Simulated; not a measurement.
Suppose SiO₂ takes space group R32 (No. 155), with Si on 3b and 6c; O on 9d and 9e. The cell of SiO₂ is invented: perovskite family, tilts a-a-a-, rock order on A (A site Si vacant; B site Si; X site O).

Computed with an electronic-structure code, DFT PBE, scalar-relativistic, plane waves, PAW. Cutoff 420 eV, Γ-centred mesh, Gaussian smearing, no spin polarisation.

Energies over the elements count from the elements' standard structures at the same level (O₂ as a molecule), with no fitted energy shifts.

Problem. Give the relaxed lattice parameters and positions.

Solution.

Space group R32:H (No. 155). a = 4.665 Å, b = 4.665 Å, c = 12.571 Å, α = 90.00°, β = 90.00°, γ = 120.00°
```json
{"atom": "Si", "site": "3b", "symmetry": "32", "x": "0.6667", "y": "0.3333", "z": "0.8333"}
{"atom": "Si", "site": "6c", "symmetry": "3.", "x": "0.3333", "y": "0.6667", "z": "0.9313"}
{"atom": "O", "site": "9d", "symmetry": ".2", "x": "0.6190", "y": "0.6190", "z": "0.0000"}
{"atom": "O", "site": "9e", "symmetry": ".2", "x": "0.0186", "y": "0.6853", "z": "0.8333"}
```

Si on a site of symmetry 32 has 3 O at 1.64 Å; Si on a site of symmetry 3 has 3 O at 1.69 Å and 3 O at 1.95 Å; around O on its first site lie 2 Si at 1.69 Å; O on its second site is surrounded by 1 Si at 1.64 Å and 2 Si at 1.95 Å. Another local minimum with the same sites may exist.

Problem. And its energy and gap?

Solution. The energy over the elements is −2.194 eV/atom and the gap on the 6×6×6 mesh of the 9-atom cell is 3.30 eV. It lies below the elements, which doesn't yet make it stable against other compounds or structures.

The last run used Gaussian smearing of 0.02 eV. Kohn–Sham gaps at this level usually fall short of measured ones. Symmetry constrained the relaxation, so the result can be a saddle point.

Wall times with 9 atoms in the input, where recorded: PBE single point (2 runs), 1.8 to 6.8 s each; PBE cell relaxation (3 runs), 8.7 to 21 s each. They ran on one thread of Intel Xeon 6975P-C (Granite Rapids). Launch command: `dft run input.yaml --threads 1 --pin off --max-ram 2560MiB --backend cpu --events-out ev --progress --plain --runs-dir out`. This isn't a like-for-like benchmark. The hosts were shared, and the program was a development build.
